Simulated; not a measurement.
Cu Kα1 powder pattern (kinematic, no thermal factors).
```
2θ (°)  relative intensity
 24.43                   1
 24.58                   2
 27.36                   1
 30.17                   7
 34.36                   4
 37.02                  20
 38.78                 100
 39.20                   1
 44.48                   8
 48.69                  14
 48.72                  14
 50.16                   3
 56.17                   1
 56.24                   2
 58.35                   2
 60.97                   2
 62.52                   4
 62.70                   8
 62.73                   8
 67.88                   7
 68.08                   4
 69.19                   1
 71.34                   9
 72.49                   2
 83.01                   4
 83.20                   7
 83.75                   2
 84.27                  10
 84.31                  10
 88.06                   1
 89.14                   1
```

The pattern is computed from a structure relaxed with DFT PBE, scalar-relativistic, plane waves, PAW. No spin polarisation. Its elements are Ge, Ti, Zr.

**Question.** Give the structure.

**Answer.** ZrTi₃Ge₈.
Space group Amm2 (No. 38). a = 7.475 Å, b = 3.735 Å, c = 14.560 Å, α = 90.00°, β = 90.00°, γ = 90.00°
```csv
atom,site,symmetry,x,y,z
Zr,2b,mm2,0.5000,0.0000,0.1041
Ti,4c,.m.,0.7511,0.5000,0.3954
Ti,2a,mm2,0.0000,0.0000,0.1073
Ge,4c,.m.,0.7523,0.0000,0.2529
Ge,2a,mm2,0.0000,0.5000,0.2499
Ge,2b,mm2,0.5000,0.5000,0.2545
Ge,4c,.m.,0.7595,0.5000,0.0592
Ge,2a,mm2,0.0000,0.0000,0.4330
Ge,2b,mm2,0.5000,0.0000,0.4363
```

A pattern alone doesn't exclude other cells with like lines; this is the one computed.

It was reached by relaxing an invented guess, and it needn't be the stable form of this composition.

Wall times with 12 atoms in the input, where recorded: PBE single point, 5.3 min; PBE cell relaxation, 7 min. They ran on 4 threads of Arm Neoverse V2. Launch command: `dft run input.yaml --threads 4 --pin off --max-ram 8192MiB --backend cpu --events-out ev --progress --plain --runs-dir out`. The times give a sense of scale, and aren't a controlled comparison. The hosts were shared, so the times are rough. The program was a development build.
